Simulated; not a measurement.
# Surface calculation: diamond Ge (100), 6 layers

The slab is cut from the diamond crystal, the stable phase, as relaxed on PAW files (22.84 Å³/atom), with 16 Å of vacuum and a dipole correction:

```xyz
6
Lattice="4.0125 0.0000 0.0000 0.0000 4.0125 0.0000 0.0000 0.0000 23.0931" Properties=species:S:1:pos:R:3 pbc="T T T"
Ge    3.0093    0.0000    8.0000
Ge    1.0031    0.0000    9.4186
Ge    1.0031    2.0062   10.8372
Ge    3.0093    2.0062   12.2559
Ge    3.0093    0.0000   13.6745
Ge    1.0031    0.0000   15.0931
```

Level of theory: DFT with r²SCAN, scalar-relativistic, in the program; a Γ-centred 8×8×1 k mesh, Fermi–Dirac smearing of 0.02 eV, no spin polarisation. LAPW: all electrons, basis error target 1 meV/atom; PAW: frozen-core files, cutoff 500 eV.

The bulk energy comes from a cell in the slab's orientation on a 8×8×6 mesh. The surface energy is (E(slab) − N·E(bulk))/2A at zero smearing, the mean of both faces; thin slabs carry quantum-size effects.

The PAW files were made under PBE. Real surfaces of this kind reconstruct, which a 1×1 cell forbids.

Q: As cut, the LAPW slab lies 3.325 eV above 6 atoms of bulk. What surface energy is that?

A: Over two faces of 16.10 Å² it is 103.3 meV/Å², and times 16.02 J/m² per eV/Å² that gives γ = 1.654 J/m².

Q: What do relaxation and the other method give, and what work function comes out?

A: 

```json
{"method": "LAPW", "γ as cut (J/m²)": "1.654", "γ relaxed (J/m²)": "1.653", "Φ as cut (eV)": "5.16", "Φ relaxed (eV)": "5.17"}
{"method": "PAW", "γ as cut (J/m²)": "1.654", "γ relaxed (J/m²)": "1.653", "Φ as cut (eV)": "5.16", "Φ relaxed (eV)": "5.16"}
```

Q: How do the spacings between the planes relax?

A: From the bottom face up: d12 +0.2 % of 1.419 Å, d23 +1.6 % of 1.419 Å, d34 -0.6 % of 1.419 Å, d45 +1.6 % of 1.419 Å, d56 +0.2 % of 1.419 Å.

Q: What changes if the vacuum is set to 13 Å?

A: LAPW then gives: no gap, work function 5.17 eV; PAW: no gap, work function 5.16 eV.

Q: A 2p core hole is made on one atom of each kind in every 1×1 cell (PAW hole dataset, neutral cell, valence without spin). What does it cost by layer?

A: layer 1 1229.21 eV, layer 2 1229.46 eV, layer 3 1229.68 eV. Shifts between layers mean more than the absolute values, and a whole layer of holes screens otherwise than one hole.

Timing: 9 timed runs behind this (inputs of 4 to 6 atoms) took 6.4 s to 6.9 min of wall time each (median 1.7 min), on 2 threads of Intel Xeon Platinum 8488C (Sapphire Rapids). Launch command: `dft run input.yaml --threads 2 --pin off --max-ram 4096MiB --backend cpu --events-out ev --progress --plain --runs-dir out`. The hosts were shared with other jobs. The program was a development build.
